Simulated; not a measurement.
A crystal relaxed with r2SCAN in a plane-wave code has space group R3m:H (No. 160) and a = 4.246 Å, c = 41.658 Å.

```csv
atom,site,x,y,z
P,3a,0.6667,0.3333,0.3333
Xx,3a,0.0000,0.0000,0.2536
Xx,3a,0.3333,0.6667,0.1669
Xx,3a,0.6667,0.3333,0.0801
Al,3a,0.0000,0.0000,0.3176
Al,3a,0.3333,0.6667,0.2308
Al,3a,0.6667,0.3333,0.1440
Al,3a,0.0000,0.0000,0.0570
```

r2SCAN gives a direct gap of 0.71 eV at Γ. HSE06 gives a direct gap of 0.98 eV at Γ. Meshes: r2SCAN 8×8×8, HSE06 4×4×4.

Question: Which element is Xx?
A. Sb
B. Nb
C. N
D. Bi

Answer: A. Xx is Sb: Al4Sb3P as one 8-atom ordering (R3m) on the zincblende lattice. Around P lie 4 Al at 2.38–2.54 Å; around Sb lie 4 Al at 2.63–2.67 Å; around Sb lie 4 Al at 2.63–2.66 Å; around Al lie 3 P at 2.54 Å and 1 Sb at 2.67 Å; around Al lie 4 Sb at 2.63–2.66 Å; around Al lie 1 P at 2.38 Å and 3 Sb at 2.63 Å.

(Calculated; spin-unpolarised; the phase may be known or hypothetical.)

No spin-orbit coupling is included; it can move band edges with weight on the heavy atoms by tenths of an eV.

Timing: 6 timed runs behind this (inputs of 8 atoms) needed 21 s to 3.3 min of wall time each (median 54 s), on 4 threads of Arm Neoverse V2. The hosts were shared with other jobs. The program was a development build.
